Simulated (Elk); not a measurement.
## Eigenvalues along a path: Os (bcc type)

```
CELL_PARAMETERS angstrom
-1.52835 1.52835 1.52835
1.52835 -1.52835 1.52835
1.52835 1.52835 -1.52835
ATOMIC_POSITIONS crystal
Os 0.00000 0.00000 0.00000
```

The cell is a prototype at a set volume, not relaxed; it needn't be the stable phase.

All numbers are PBE results (with spin–orbit coupling) from Elk 11.2.3 (with local patches), with a Γ-centred 18×18×18 k mesh, Fermi–Dirac smearing of 0.082 eV, R·Kmax = 7.5, lmax = 8, sphere radii Os 2.38 bohr, no spin polarisation. Methods: all-electron APW+lo with Dirac cores.

Elk adds spin–orbit coupling in a second variation, which leaves splittings of heavy p states low (gaps of thallium halides came out 0.2 eV above those of Dirac's equation). Elk's basis wasn't converged run by run.

Path points, in fractions of the reciprocal vectors: Γ (0.000, 0.000, 0.000), H (0.500, -0.500, 0.500), N (0.000, 0.000, 0.500), P (0.250, 0.250, 0.250). The distance column jumps between branches of the path. Levels in eV from the Fermi level; bands 23 to 34, counted from the lowest band of the run. The gap is zero.

```
# k(1/Å) point b23 b24 b25 b26 b27 b28 b29 b30 b31 b32 b33 b34
0.000 Γ -11.07 -11.07 -3.72 -3.72 -3.72 -3.72 -3.02 -3.02 0.01 0.01 0.01 0.01
0.206 - -10.82 -10.82 -3.71 -3.71 -3.65 -3.65 -2.97 -2.97 -0.28 -0.28 0.12 0.12
0.411 - -10.11 -10.11 -3.71 -3.71 -3.51 -3.51 -2.81 -2.81 -1.05 -1.05 0.41 0.41
0.617 - -9.03 -9.03 -3.64 -3.64 -3.38 -3.38 -2.53 -2.53 -1.95 -1.95 0.77 0.77
0.822 - -7.75 -7.75 -3.65 -3.65 -3.39 -3.39 -2.75 -2.75 -1.66 -1.66 1.10 1.10
1.028 - -6.61 -6.61 -4.65 -4.65 -2.93 -2.93 -2.33 -2.33 -0.87 -0.87 1.36 1.36
1.233 - -6.05 -6.05 -5.62 -5.62 -2.19 -2.19 -1.54 -1.54 0.04 0.04 1.94 1.94
1.439 - -6.43 -6.43 -6.25 -6.25 -1.16 -1.16 -0.49 -0.49 1.01 1.01 3.22 3.22
1.644 - -7.03 -7.03 -6.83 -6.83 0.11 0.11 0.73 0.73 1.87 1.87 5.00 5.00
1.850 - -7.40 -7.40 -7.33 -7.33 1.47 1.47 1.83 1.83 2.64 2.64 6.42 6.42
2.056 H -7.52 -7.52 -7.52 -7.52 2.21 2.21 2.21 2.21 3.12 3.12 6.26 6.26
2.263 - -7.38 -7.38 -7.34 -7.34 1.31 1.31 1.84 1.84 2.76 2.76 6.72 6.72
2.471 - -7.01 -7.01 -6.81 -6.81 -0.44 -0.44 0.35 0.35 2.70 2.70 7.09 7.09
2.678 - -6.60 -6.60 -5.93 -5.93 -2.13 -2.13 -1.16 -1.16 2.83 2.83 6.65 6.65
2.886 - -6.61 -6.61 -4.76 -4.76 -3.54 -3.54 -1.81 -1.81 3.01 3.01 5.51 5.51
3.094 - -7.15 -7.15 -4.65 -4.65 -3.31 -3.31 -1.37 -1.37 3.15 3.15 3.98 3.98
3.301 - -7.70 -7.70 -5.35 -5.35 -1.69 -1.69 -0.57 -0.57 2.08 2.08 3.38 3.38
3.509 N -7.91 -7.91 -5.59 -5.59 -0.23 -0.23 -0.18 -0.18 0.64 0.64 3.41 3.41
3.717 - -7.87 -7.87 -5.50 -5.50 -1.18 -1.18 -0.12 -0.12 0.63 0.63 2.86 2.86
3.924 - -7.87 -7.87 -5.26 -5.26 -2.60 -2.60 -0.33 -0.33 0.45 0.45 1.59 1.59
4.132 - -8.23 -8.23 -4.87 -4.87 -3.59 -3.59 -0.61 -0.61 -0.13 -0.13 0.48 0.48
4.340 - -9.12 -9.12 -4.42 -4.42 -3.79 -3.79 -1.43 -1.43 -0.68 -0.68 0.19 0.19
4.547 - -10.11 -10.11 -4.01 -4.01 -3.65 -3.65 -2.43 -2.43 -0.53 -0.53 0.08 0.08
4.755 - -10.82 -10.82 -3.78 -3.78 -3.64 -3.64 -2.95 -2.95 -0.18 -0.18 0.02 0.02
4.963 Γ -11.07 -11.07 -3.72 -3.72 -3.72 -3.72 -3.02 -3.02 0.01 0.01 0.01 0.01
5.172 - -10.81 -10.81 -3.78 -3.78 -3.64 -3.64 -2.92 -2.92 -0.11 -0.11 -0.04 -0.04
5.381 - -10.09 -10.09 -4.01 -4.01 -3.84 -3.84 -2.27 -2.27 -0.33 -0.33 -0.09 -0.09
5.591 - -9.02 -9.02 -4.39 -4.39 -4.32 -4.32 -0.98 -0.98 -0.42 -0.42 0.05 0.05
5.800 - -7.76 -7.76 -4.84 -4.84 -4.81 -4.81 -0.32 -0.32 0.04 0.04 1.12 1.12
6.010 - -6.44 -6.44 -5.21 -5.21 -5.11 -5.11 -0.07 -0.07 0.38 0.38 3.32 3.32
6.219 - -5.39 -5.39 -5.24 -5.24 -5.21 -5.21 0.20 0.20 0.63 0.63 5.61 5.61
6.429 - -5.30 -5.30 -5.10 -5.10 -4.50 -4.50 0.49 0.49 0.81 0.81 6.72 6.72
6.638 - -5.05 -5.05 -4.84 -4.84 -4.47 -4.47 0.71 0.71 0.83 0.83 5.89 5.89
6.743 P -4.95 -4.95 -4.68 -4.68 -4.68 -4.68 0.78 0.78 0.78 0.78 5.78 5.78
6.847 - -5.18 -5.18 -4.64 -4.64 -4.53 -4.53 0.70 0.70 0.84 0.84 5.87 5.87
7.057 - -5.90 -5.90 -4.36 -4.36 -4.31 -4.31 0.41 0.41 0.84 0.84 6.33 6.33
7.266 - -6.22 -6.22 -4.32 -4.32 -4.31 -4.31 0.17 0.17 0.74 0.74 6.87 6.87
7.476 - -5.91 -5.91 -4.69 -4.69 -4.66 -4.66 0.17 0.17 0.68 0.68 7.35 7.35
7.685 - -5.41 -5.41 -5.37 -5.37 -4.84 -4.84 0.52 0.52 0.82 0.82 7.76 7.76
7.895 - -6.20 -6.20 -6.17 -6.17 -3.19 -3.19 1.12 1.12 1.16 1.16 7.99 7.99
8.104 - -6.90 -6.90 -6.88 -6.88 -1.04 -1.04 1.62 1.62 1.89 1.89 7.64 7.64
8.313 - -7.36 -7.36 -7.35 -7.35 1.16 1.16 2.04 2.04 2.67 2.67 6.79 6.79
8.523 H -7.52 -7.52 -7.52 -7.52 2.21 2.21 2.21 2.21 3.12 3.12 6.26 6.26
10.303 P -4.95 -4.95 -4.68 -4.68 -4.68 -4.68 0.78 0.78 0.78 0.78 5.78 5.78
10.406 - -5.09 -5.09 -4.83 -4.83 -4.43 -4.43 0.70 0.70 0.84 0.84 5.87 5.87
10.611 - -5.62 -5.62 -5.35 -5.35 -3.64 -3.64 0.45 0.45 0.83 0.83 6.54 6.54
10.817 - -6.56 -6.56 -5.55 -5.55 -2.61 -2.61 0.18 0.18 0.78 0.78 6.61 6.61
11.022 - -7.38 -7.38 -5.59 -5.59 -1.43 -1.43 -0.06 -0.06 0.72 0.72 4.91 4.91
11.228 - -7.85 -7.85 -5.59 -5.59 -0.39 -0.39 -0.20 -0.20 0.66 0.66 3.61 3.61
11.331 N -7.91 -7.91 -5.59 -5.59 -0.23 -0.23 -0.18 -0.18 0.64 0.64 3.41 3.41
```

The Elk run behind this took 6.9 min on one thread of Intel Xeon Platinum 8488C (Sapphire Rapids). The command was `OMP_NUM_THREADS=1 elk`. The host was shared with other jobs.
